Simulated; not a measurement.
# YP (rocksalt type): Wannier functions and tight-binding models

Where do the localised orbitals of YP (rocksalt type) sit, how far are they spread, and how do the settings change that? Plan: PBE, anion s p, 6×6×6; PBE, anion s p, 4×4×4; PBE, anion s p, 8×8×8; PBE, anion p, 6×6×6; PBE, metal d and anion p, 6×6×6; PBE, metal d and anion p, disentangled, 6×6×6; PBE, metal d, 6×6×6; r2SCAN, anion s p, 6×6×6; r2SCAN, metal d and anion p, 6×6×6; r2SCAN, metal d, 6×6×6 (level, trial orbitals, Wannier mesh).

Computed with an electronic-structure code (plane waves, PAW, unless a step's input says otherwise).

**1. The starting structure**

Symmetry: Fm-3m, No. 225, cubic system. The conventional cell has a = 5.684 Å, b = 5.684 Å, c = 5.684 Å, α = 90.00°, β = 90.00°, γ = 90.00°. Y (site symmetry m-3m) has 6 P at 2.84 Å as nearest neighbours. P (site symmetry m-3m) is surrounded by 6 Y at 2.84 Å.

Structure file:

```
Y P
1.0
     0.00000    2.84194    2.84194
     2.84194    0.00000    2.84194
     2.84194    2.84194    0.00000
Y P
1 1
Direct
  0.00000 0.00000 0.00000
  0.50000 0.50000 0.50000
```

The cell was relaxed beforehand with r2SCAN; those runs aren't shown.

**2. PBE, anion s p, 6×6×6**

Input file input.yaml:

```yaml
crystal:
  lattice:
    - [0.0, 2.8419402559, 2.8419402559]
    - [2.8419402559, 0.0, 2.8419402559]
    - [2.8419402559, 2.8419402559, 0.0]
  atoms:
    - { symbol: "Y", position: [0.0, 0.0, 0.0] }
    - { symbol: P, position: [0.5, 0.5, 0.5] }
kpoints:
  mp_grid: { grid: [6, 6, 6] }
  band_path:
    path:
      - [[0.0, 0.0, 0.0], [0.5, 1.075752107538e-34, 0.5], [0.625, 0.25, 0.625]]
      - [[0.375, 0.375, 0.75], [0.0, 0.0, 0.0], [0.5, 0.5, 0.5], [0.5, 0.25, 0.75], [0.5, 1.075752107538e-34, 0.5]]
    npoints: 10
hamiltonian:
  xc: pbe
scf:
  occupations: { method: fermi_dirac, width: 0.02 }
  n_extra_bands: 6
output:
  forces: false
  stress: false
  eigenvalues: true
  wannier:
    kmesh: [6, 6, 6]
    projections: [{ species: P, l: s, shell: 3 }, { species: P, l: p, shell: 3 }]
    minimise: true
    write_hr: true
    conv_tol: 1.0e-08
    max_iter: 3000
```

On the command line:

```console
> dft run input.yaml --threads 4 --pin off --max-ram 3686MiB --backend cpu --events-out ev --progress --plain --runs-dir out
```

Output, shortened:

```text
Warning: RAYON_NUM_THREADS=4 ignored (pool sized by the plan → 4); use --threads N
scf.n_extra_bands = 6 over 8 filled bands (N_el = 16.0): the run solves 14 bands
[...]
Pseudopotentials: kind: paw
Pseudopotential: Y, paw, valence charge 11, recommended cutoff 420 eV (normal), Y.paw
Pseudopotential: P, paw, valence charge 5, recommended cutoff 420 eV (normal), P.paw
Functional definition: PBE
[...]
Crystal: 2 atoms, lattice volume = 45.907 Å³
Basis set: ecut = 420 eV, 893 PW (Γ)
Bands: 14, of which v1, the nominal top of the filled ones, is band 8 counted from 1 (7 counted from 0)
Symmetry: 48 space group operations
Space group: Fm-3m (ITA 225), of the structure as read, at distance tolerance 3.6e-5 Å
k-points: 16 of 216
[...]
SCF converged after 6 iterations
Free energy (F): -4607.680903 eV
[...]
E sigma→0 (E₀):  -4607.680892 eV
Entropy (-TS):   -0.000021 eV (-0.010 meV/atom)
Fermi energy:    9.150214 eV
[...]
--- Band table (eV; the first three rows and the last of 16) ---
  k-point 0: bands = ["-32.7698", "-12.6967", "-12.6967", "-12.6967", "-0.9972", "9.7222", "9.7222", "9.7222", "10.8462", "10.8462", "10.8462", "11.5417", "11.5417", "13.7298"]
[...]
Wannier search: line search 1 of at most 3000: gauge-dependent spread (as the search counts it) 2.9775036 Å², largest recent change 1.2e-1 Å² and fall left 1.6e-4 Å² against conv_tol 1.0e-8 Å², 0 stops escaped
WARN: <dir> 58 periodic images of 58 elements of H(R) lie 4.88e-4 to 1.95e-3 Å beyond their element's nearest image, near the 9.77e-4 Å window within which an element is shared among its images; whether they share it moves the interpolated H(k) by 9.5e-3 eV (Frobenius norm, root mean [...]
```

Wall time 0.98 s (4 threads of Arm Neoverse V2, shared host); peak memory 0.29 GiB.

wannier.win, as written (k points left out):

```
! dft wannier90 interface
! projections by site (counted from 0) and shell: 1 3S, 1 3P
! states of the run's bands (counted from 1): 5-8
! their least projectability: 0.7731
num_bands = 4
num_wann  = 4
num_iter  = 2000
conv_tol = 1e-8
conv_window = 5
guiding_centres = true
write_hr = true

begin unit_cell_cart
Ang
  0.0  2.8419402559  2.8419402559
  2.8419402559  0.0  2.8419402559
  2.8419402559  2.8419402559  0.0
end unit_cell_cart

begin atoms_frac
Y  0.0  0.0  0.0
P  0.5  0.5  0.5
end atoms_frac

mp_grid = 6 6 6
```

wannier.win names the bands that the functions span: 5-8 (counted from 1; 8 are filled by count, though the bands overlap).

The head of wannier.spreads.toml:

```toml
omega_i_ang2 = 8.714890745554726
omega_d_ang2 = 0.0019533591071454414
omega_od_ang2 = 1.7229020347629609
omega_total_ang2 = 10.439746139424832
least_projectability = 0.7730513330564946
b_vectors_match_mmn = true
n_iter = 53
converged = true
rejected_fitted_steps = 0
```

The functions (centres in Å, on-site energies from the highest level of the last filled band):

```tsv
n	x	y	z	spread (Å²)	on-site (eV)	nearest atoms	distance (Å)
1	2.490	2.347	2.842	2.610	-4.228	P2	0.61
2	3.194	2.842	3.337	2.610	-4.228	P2	0.61
3	3.193	2.842	2.347	2.610	-4.228	P2	0.61
4	2.490	3.337	2.842	2.610	-4.228	P2	0.61
```

The largest hoppings ⟨m, 0|H|n, R⟩, one of each Hermitian pair (signs follow the phases of the functions):

```tsv
m	n	R	distance (Å)	t (eV)
1	4	0 0 0	0.99	-1.765
2	3	0 0 0	0.99	-1.765
1	3	0 0 0	0.99	-1.764
3	4	0 0 0	0.99	-1.764
1	2	0 0 0	0.99	-1.764
2	4	0 0 0	0.99	-1.764
2	2	0 1 0	4.02	0.249
4	4	1 -1 0	4.02	0.249
```

Interpolated bands at the corners of the path, eV from the highest level of the last filled band:

```tsv
point	e1	e2	e3	e4
Γ	-10.72	0.00	0.00	0.00
X	-9.69	-3.00	-1.07	-1.07
U	-9.43	-3.06	-2.86	-1.79
K	-9.43	-3.06	-2.86	-1.79
Γ	-10.72	0.00	0.00	0.00
L	-9.11	-4.60	-2.38	-2.38
W	-9.41	-2.67	-2.67	-2.63
X	-9.69	-3.00	-1.07	-1.07
```

Along the path each interpolated band stays within 0.02, 0.11, 0.16, 0.06 eV of the nearest computed level, from the lowest band up.

**3. PBE, anion s p, 4×4×4**

input.yaml, as its differences from that of step 2:

```diff
@@ -25,3 +25,3 @@
   wannier:
-    kmesh: [6, 6, 6]
+    kmesh: [4, 4, 4]
     projections: [{ species: P, l: s, shell: 3 }, { species: P, l: p, shell: 3 }]
@@ -31 +31,5 @@
     max_iter: 3000
+  write_density: true
+  write_potential: true
+  elf: true
+  volumetric_format: npy
```

On the command line:

```console
> dft run input.yaml --threads 4 --pin off --max-ram 3686MiB --backend cpu --events-out ev --progress --plain --runs-dir out
```

Output, shortened:

```text
Warning: RAYON_NUM_THREADS=4 ignored (pool sized by the plan → 4); use --threads N
scf.n_extra_bands = 6 over 8 filled bands (N_el = 16.0): the run solves 14 bands
[...]
[... 4 set-up lines as earlier in the session ...]
[...]
Crystal: 2 atoms, lattice volume = 45.907 Å³
[...]
E sigma→0 (E₀):  -4607.680892 eV
Entropy (-TS):   -0.000021 eV (-0.010 meV/atom)
Fermi energy:    9.150214 eV
[...]
--- Band table (eV; the first three rows and the last of 16) ---
  k-point 0: bands = ["-32.7698", "-12.6967", "-12.6967", "-12.6967", "-0.9972", "9.7222", "9.7222", "9.7222", "10.8462", "10.8462", "10.8462", "11.5417", "11.5417", "13.7298"]
[...]
Wannier search: line search 1 of at most 3000: gauge-dependent spread (as the search counts it) 2.7186249 Å², largest recent change 7.1e-2 Å² and fall left 2.1e-4 Å² against conv_tol 1.0e-8 Å², 0 stops escaped
```

It took 0.78 s on 4 threads of Arm Neoverse V2, shared host; peak memory 0.29 GiB.

wannier.win names the bands that the functions span: 5-8 (counted from 1; 8 are filled by count, though the bands overlap).

The head of wannier.spreads.toml:

```toml
omega_i_ang2 = 7.458423464873199
omega_d_ang2 = 0.0033626170460852177
omega_od_ang2 = 1.542137218225669
omega_total_ang2 = 9.003923300144953
least_projectability = 0.8156887847217239
b_vectors_match_mmn = true
n_iter = 38
converged = true
rejected_fitted_steps = 1
```

The functions (centres in Å, on-site energies from the highest level of the last filled band):

```tsv
n	x	y	z	spread (Å²)	on-site (eV)	nearest atoms	distance (Å)
1	2.481	3.203	3.203	2.251	-4.217	P2	0.63
2	3.203	3.203	2.481	2.251	-4.217	P2	0.63
3	2.481	2.481	2.481	2.251	-4.217	P2	0.63
4	3.203	2.481	3.203	2.251	-4.217	P2	0.63
```

Along the path each interpolated band stays within 0.03, 0.28, 0.27, 0.19 eV of the nearest computed level, from the lowest band up.

**4. PBE, anion s p, 8×8×8**

input.yaml, as its differences from that of step 3:

```diff
@@ -25,3 +25,3 @@
   wannier:
-    kmesh: [4, 4, 4]
+    kmesh: [8, 8, 8]
     projections: [{ species: P, l: s, shell: 3 }, { species: P, l: p, shell: 3 }]
@@ -31,5 +31 @@
     max_iter: 3000
-  write_density: true
-  write_potential: true
-  elf: true
-  volumetric_format: npy
```

On the command line:

```console
> dft run input.yaml --threads 4 --pin off --max-ram 3686MiB --backend cpu --events-out ev --progress --plain --runs-dir out
```

Output, shortened:

```text
Warning: RAYON_NUM_THREADS=4 ignored (pool sized by the plan → 4); use --threads N
scf.n_extra_bands = 6 over 8 filled bands (N_el = 16.0): the run solves 14 bands
[...]
[... 4 set-up lines as earlier in the session ...]
[...]
Crystal: 2 atoms, lattice volume = 45.907 Å³
[...]
E sigma→0 (E₀):  -4607.680892 eV
Entropy (-TS):   -0.000021 eV (-0.010 meV/atom)
Fermi energy:    9.150214 eV
[...]
--- Band table (eV; the first three rows and the last of 16) ---
  k-point 0: bands = ["-32.7698", "-12.6967", "-12.6967", "-12.6967", "-0.9972", "9.7222", "9.7222", "9.7222", "10.8462", "10.8462", "10.8462", "11.5417", "11.5417", "13.7298"]
[...]
Wannier search: line search 1 of at most 3000: gauge-dependent spread (as the search counts it) 3.1026061 Å², largest recent change 1.5e-1 Å² and fall left 7.6e-5 Å² against conv_tol 1.0e-8 Å², 0 stops escaped
```

Wall time 1.5 s (4 threads of Arm Neoverse V2, shared host); peak memory 0.34 GiB.

wannier.win names the bands that the functions span: 5-8 (counted from 1; 8 are filled by count, though the bands overlap).

The head of wannier.spreads.toml:

```toml
omega_i_ang2 = 9.416487972009634
omega_d_ang2 = 0.0017884698651492144
omega_od_ang2 = 1.8061076632307074
omega_total_ang2 = 11.22438410510549
least_projectability = 0.7610514099074593
b_vectors_match_mmn = true
n_iter = 79
converged = true
rejected_fitted_steps = 0
```

The functions (centres in Å, on-site energies from the highest level of the last filled band):

```tsv
n	x	y	z	spread (Å²)	on-site (eV)	nearest atoms	distance (Å)
1	2.957	2.957	2.265	2.806	-4.232	P2	0.60
2	3.190	3.191	3.187	2.806	-4.223	P2	0.60
3	2.266	2.959	2.960	2.806	-4.232	P2	0.60
4	2.960	2.266	2.961	2.806	-4.232	P2	0.60
```

Along the path each interpolated band stays within 0.01, 0.06, 0.10, 0.02 eV of the nearest computed level, from the lowest band up.

**5. PBE, anion p, 6×6×6**

input.yaml, as its differences from that of step 4:

```diff
@@ -25,4 +25,4 @@
   wannier:
-    kmesh: [8, 8, 8]
-    projections: [{ species: P, l: s, shell: 3 }, { species: P, l: p, shell: 3 }]
+    kmesh: [6, 6, 6]
+    projections: [{ species: P, l: p, shell: 3 }]
     minimise: true
```

On the command line:

```console
> dft run input.yaml --threads 4 --pin off --max-ram 3686MiB --backend cpu --events-out ev --progress --plain --runs-dir out
```

Output, shortened:

```text
Warning: RAYON_NUM_THREADS=4 ignored (pool sized by the plan → 4); use --threads N
scf.n_extra_bands = 6 over 8 filled bands (N_el = 16.0): the run solves 14 bands
[...]
[... 4 set-up lines as earlier in the session ...]
[...]
Crystal: 2 atoms, lattice volume = 45.907 Å³
[...]
E sigma→0 (E₀):  -4607.680892 eV
Entropy (-TS):   -0.000021 eV (-0.010 meV/atom)
Fermi energy:    9.150214 eV
[...]
--- Band table (eV; the first three rows and the last of 16) ---
  k-point 0: bands = ["-32.7698", "-12.6967", "-12.6967", "-12.6967", "-0.9972", "9.7222", "9.7222", "9.7222", "10.8462", "10.8462", "10.8462", "11.5417", "11.5417", "13.7298"]
[...]
Wannier search: line search 1 of at most 3000: gauge-dependent spread (as the search counts it) 0.4163540 Å², largest recent change 1.5e-3 Å² and fall left 4.0e-7 Å² against conv_tol 1.0e-8 Å², 0 stops escaped
```

Run time: 0.91 s. Hardware: 4 threads of Arm Neoverse V2, shared host; peak memory 0.29 GiB.

wannier.win, as written (k points left out):

```
! dft wannier90 interface
! projections by site (counted from 0) and shell: 1 3P
! states of the run's bands (counted from 1): 6-8
! their least projectability: 0.7720
num_bands = 3
num_wann  = 3
num_iter  = 2000
conv_tol = 1e-8
conv_window = 5
guiding_centres = true
write_hr = true

begin unit_cell_cart
Ang
  0.0  2.8419402559  2.8419402559
  2.8419402559  0.0  2.8419402559
  2.8419402559  2.8419402559  0.0
end unit_cell_cart

begin atoms_frac
Y  0.0  0.0  0.0
P  0.5  0.5  0.5
end atoms_frac

mp_grid = 6 6 6
```

wannier.win names the bands that the functions span: 6-8 (counted from 1; 8 are filled by count, though the bands overlap).

The head of wannier.spreads.toml:

```toml
omega_i_ang2 = 9.868702114806279
omega_d_ang2 = 0.0000000000000029461785771252015
omega_od_ang2 = 0.401948579154856
omega_total_ang2 = 10.270650693961137
least_projectability = 0.7719920684850081
b_vectors_match_mmn = true
n_iter = 33
converged = true
rejected_fitted_steps = 0
```

The functions (centres in Å, on-site energies from the highest level of the last filled band):

```tsv
n	x	y	z	spread (Å²)	on-site (eV)	nearest atoms	distance (Å)
1	2.842	2.842	2.842	3.424	-2.449	P2	0.00
2	2.842	2.842	2.842	3.424	-2.449	P2	0.00
3	2.842	2.842	2.842	3.424	-2.449	P2	0.00
```

The largest hoppings ⟨m, 0|H|n, R⟩, one of each Hermitian pair (signs follow the phases of the functions):

```tsv
m	n	R	distance (Å)	t (eV)
2	2	0 1 -1	4.02	0.319
1	1	0 1 0	4.02	0.319
3	3	1 -1 0	4.02	0.319
1	3	1 0 0	4.02	0.206
3	1	1 0 0	4.02	0.206
2	3	1 0 -1	4.02	-0.206
3	2	1 0 -1	4.02	-0.206
2	1	0 0 1	4.02	0.206
```

Interpolated bands at the corners of the path, eV from the highest level of the last filled band:

```tsv
point	e1	e2	e3
Γ	0.00	0.00	0.00
X	-3.00	-1.07	-1.07
U	-3.06	-2.86	-1.79
K	-3.06	-2.86	-1.79
Γ	0.00	0.00	0.00
L	-4.60	-2.38	-2.38
W	-2.67	-2.67	-2.63
X	-3.00	-1.07	-1.07
```

Along the path each interpolated band stays within 0.11, 0.16, 0.06 eV of the nearest computed level, from the lowest band up.

[end of part 1 of 3]
